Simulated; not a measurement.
Ga2SbP as one 8-atom ordering on the wurtzite lattice, 8 atoms and 92 valence electrons in a cell of about 194 Å³, was run 6 times, each time on 4 threads of Arm Neoverse V2 (shared host).

```json
{"run": "relaxation, PBE", "k mesh": "6×4×4", "irreducible k": "36", "cutoff (eV)": "420", "plane waves": "3925", "bands": "56", "SCF iterations": "55", "wall time": "73 s", "peak host memory (GiB)": "0.71"}
{"run": "relaxation, r2SCAN", "k mesh": "6×4×4", "irreducible k": "36", "cutoff (eV)": "500", "plane waves": "4959", "bands": "56", "SCF iterations": "40", "wall time": "2 min", "peak host memory (GiB)": "1.1"}
{"run": "bands, PBE", "k mesh": "6×4×4", "irreducible k": "36", "cutoff (eV)": "420", "plane waves": "3817", "bands": "52", "SCF iterations": "9", "wall time": "35 s", "peak host memory (GiB)": "1.1"}
{"run": "single point, r2SCAN", "k mesh": "6×4×4", "irreducible k": "36", "cutoff (eV)": "500", "plane waves": "4959", "bands": "52", "SCF iterations": "8", "wall time": "24 s", "peak host memory (GiB)": "0.99"}
{"run": "single point, HSE06", "k mesh": "4×2×2", "irreducible k": "12", "cutoff (eV)": "420", "plane waves": "3817", "bands": "52", "SCF iterations": "33", "wall time": "2.2 min", "peak host memory (GiB)": "2.6"}
{"run": "single point, PBE+SOC", "k mesh": "6×4×4", "irreducible k": "36", "cutoff (eV)": "420", "plane waves": "3817", "bands": "104", "SCF iterations": "12", "wall time": "2.3 min", "peak host memory (GiB)": "2.5"}
```

The slowest run (single point, PBE+SOC) took about 6 times as long as the quickest (single point, r2SCAN).

Only the levels marked +SOC include spin-orbit coupling.
